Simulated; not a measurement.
# Na started on a Li site and Na started on a Li site, 6.94 Å apart on the ideal sites in rocksalt LiF, 64 atoms, charge 0

All numbers come from an electronic-structure code (PAW, plane waves, no spin–orbit coupling) at the single k point (¼, ¼, ¼) without its symmetry partners. The atoms were relaxed with PBEsol in a fixed cell; other functionals are single points on those atoms unless said otherwise. The valence top and gap of the host come from its small cell on a dense mesh, with the band extrema sought between the mesh points, lined up by the mean potential, PBEsol gap 9.05 eV, r²SCAN gap 10.20 eV.

Cell: a = 8.015 Å, b = 8.015 Å, c = 8.015 Å, α = 90.00°, β = 90.00°, γ = 90.00°.

Nearest atoms after relaxation, from the placed atom (for vacancies from the middle of the vacant sites): F at 2.12 Å, F at 2.12 Å, F at 2.12 Å, F at 2.12 Å, F at 2.12 Å, F at 2.12 Å, Li at 2.87 Å, Li at 2.87 Å.

Chemical potentials μ are those of reference phases of the elements at zero temperature by the same functional (the usual solids, diamond for C, grey Sn, and the molecules H2, N2, O2, F2, Cl2, Br2 and S8).

| functional | E(defect) − E(host) − Σ nμ + q·E_VBM (eV) | monopole (eV) | alignment (eV) | formation energy at E_F = VBM (eV) | moment (μB) | wall time, shared host |
| --- | --- | --- | --- | --- | --- | --- |
| PBEsol | 2.10 | 0.00 | 0.00 | 2.10 | 0 (no spin) | 14 s on 7 threads of Neoverse-V2 (relaxation) |
| r²SCAN | 1.89 | 0.00 | 0.00 | 1.89 | 0 (no spin) | 16 s on 7 threads of Neoverse-V2 |

r²SCAN one-electron levels near the gap (the ten most localised at most), from the host's valence top:

```tsv
level (eV)	spin	filling	atoms sharing it	element of the atom with most weight
-0.13	both	2.00	27.7	spread
-0.11	both	2.00	28.4	spread
-0.09	both	2.00	25.6	spread
-0.05	both	2.00	27.1	spread
-0.05	both	2.00	27.2	spread
-0.03	both	2.00	32.0	spread
-0.02	both	2.00	31.8	spread
0.05	both	2.00	28.5	spread
0.05	both	2.00	28.6	spread
0.06	both	2.00	28.6	spread
```

All elements are taken at their own reference at once; growth conditions shift these energies, within the limits that competing phases set.

One k point and a cell of this size can leave errors of several tenths of an eV in such numbers.
